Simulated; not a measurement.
The calculation used an electronic-structure code, DFT PBE, scalar-relativistic, plane waves, PAW. Settings: cutoff 420 eV, Γ-centred meshes spaced at most about 0.3 Å⁻¹ (2π included), Gaussian smearing. No spin polarisation.

These are static total energies at zero pressure.

Two forms of GaBiSe₃ were relaxed alike.

A.

```cif
data_structure
_symmetry_space_group_name_H-M 'R3m:H'
_symmetry_Int_Tables_number 160
_cell_length_a 3.9587
_cell_length_b 3.9587
_cell_length_c 30.9030
_cell_angle_alpha 90.000
_cell_angle_beta 90.000
_cell_angle_gamma 120.000
_cell_volume 419.40
loop_
_atom_site_label
_atom_site_type_symbol
_atom_site_symmetry_multiplicity
_atom_site_Wyckoff_symbol
_atom_site_fract_x
_atom_site_fract_y
_atom_site_fract_z
_atom_site_occupancy
Ga1 Ga 3 a 0.00000 0.00000 0.18394 1
Bi1 Bi 3 a 0.33333 0.66667 0.06240 1
Se1 Se 3 a 0.33333 0.66667 0.22264 1
Se2 Se 3 a 0.66667 0.33333 0.12917 1
Se3 Se 3 a 0.00000 0.00000 0.00832 1
```

B.

```cif
data_structure
_symmetry_space_group_name_H-M 'C2/m'
_symmetry_Int_Tables_number 12
_cell_length_a 17.8630
_cell_length_b 4.0924
_cell_length_c 8.0863
_cell_angle_alpha 90.000
_cell_angle_beta 100.995
_cell_angle_gamma 90.000
_cell_volume 580.27
loop_
_atom_site_label
_atom_site_type_symbol
_atom_site_symmetry_multiplicity
_atom_site_Wyckoff_symbol
_atom_site_fract_x
_atom_site_fract_y
_atom_site_fract_z
_atom_site_occupancy
Ga1 Ga 4 i 0.09554 0.00000 0.81141 1
Bi1 Bi 4 i 0.34444 0.00000 0.69110 1
Se1 Se 4 i 0.18489 0.00000 0.08008 1
Se2 Se 4 i 0.01865 0.50000 0.74781 1
Se3 Se 4 i 0.17884 0.00000 0.59360 1
```

Question: Which would you expect to be lower, and how large is the difference?

Answer: B is lower, by 42 meV/atom. A has Ga and Bi ordered on tetradymite sites, space group R3m (No. 160), 28.0 Å³/atom and a gap of 0.55 eV on its mesh; B has space group C2/m (No. 12), 29.0 Å³/atom and a gap of 0.40 eV. Counting Se atoms around Bi and Ga (those within 1.25 times the shortest such distance or 1.15 times the sum of covalent radii; a plus sign parts nearer from farther groups), A has Ga 3+3, Bi 6 and B has Ga 4, Bi 6. In A, Ga is surrounded by 3 Se at 2.58 Å and 3 Se at 2.84 Å; Bi is surrounded by 3 Se at 2.83 Å and 3 Se at 3.08 Å; Se on its first site is surrounded by 3 Ga at 2.58 Å; 2 more sites not described. In B, around Ga lie 4 Se at 2.44–2.51 Å; around Bi lie 6 Se at 2.87–3.06 Å; Se on its first site has 1 Ga at 2.44 Å and 2 Bi at 2.87 Å; 2 more sites not described. Both come from invented guesses. The lowest form computed isn't among them: it has space group Pm (No. 6), 33.3 Å³/atom and lies 31 meV/atom below the best shown.

No dispersion correction is applied, so the spacing and binding between layers, chains or molecules are poorly described (R3m), and this can change margins and order among such cells. Spin–orbit coupling, which can matter for Bi, is left out. Kohn–Sham gaps at this level usually fall short of measured ones. The missing spin–orbit coupling can work the other way here. Cells relaxed within their symmetry can be saddle points. Some candidate types were left out of the draw beforehand, so a known form may be missing.
